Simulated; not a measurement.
These are results of DFT PBE, scalar-relativistic, plane waves, PAW, not measurements. All cells share a 420 eV cutoff and Γ-centred k meshes spaced at most about 0.3 Å⁻¹ (about 0.25 or finer for metals, 2π included). Spin is collinear in cells that carry moments; the others ran without spin or lost their moments.

These are static total energies at zero pressure.

Compare these two cells of Mg2NiSe3, each relaxed at this level.

A. (no moments)

Space group I4/mmm (No. 139). a = 3.807 Å, b = 3.807 Å, c = 15.775 Å, α = 90.00°, β = 90.00°, γ = 90.00°
| atom | site | symmetry | x | y | z |
| --- | --- | --- | --- | --- | --- |
| Mg | 4e | 4mm | 0.5000 | 0.5000 | 0.1656 |
| Ni | 2a | 4/mmm | 0.0000 | 0.0000 | 0.0000 |
| Se | 2b | 4/mmm | 0.5000 | 0.5000 | 0.0000 |
| Se | 4e | 4mm | 0.5000 | 0.5000 | 0.3431 |

B. (parallel moments up to 1.2 μB)

Space group P-3m1 (No. 164). a = 3.809 Å, b = 3.809 Å, c = 9.262 Å, α = 90.00°, β = 90.00°, γ = 120.00°
```tsv
atom	site	symmetry	x	y	z
Mg	2d	3m.	0.3333	0.6667	0.6737
Ni	1a	-3m.	0.0000	0.0000	0.0000
Se	1b	-3m.	0.0000	0.0000	0.5000
Se	2d	3m.	0.3333	0.6667	0.1473
```

Question: Which would you expect to be lower, and how large is the difference?

Answer: A is lower, by 7 meV/atom. A has Mg and Ni ordered on rock salt sites, space group I4/mmm (No. 139), 19.1 Å³/atom and no gap on its mesh; B has Mg and Ni ordered on rock salt sites, space group P-3m1 (No. 164), 19.4 Å³/atom and no gap. Counting Se atoms around Mg and Ni (those within 1.25 times the shortest such distance or 1.15 times the sum of covalent radii, 1.27 where that leaves under three), A and B both have Mg 6, Ni 6. Their magnetic states differ too. Both come from invented guesses. The lowest form computed isn't among them: it has Mg and Ni ordered on nickel arsenide sites, space group P-6m2 (No. 187), 19.2 Å³/atom and lies 66 meV/atom below the best shown.

The k mesh leaves some 4 meV/atom of noise in the energy of each metallic cell. No Hubbard U is applied to the 3d shell of Ni. Another magnetic order may lie lower. Cells relaxed within their symmetry can be saddle points. Some candidate types were left out of the draw beforehand, so a known form may be missing.
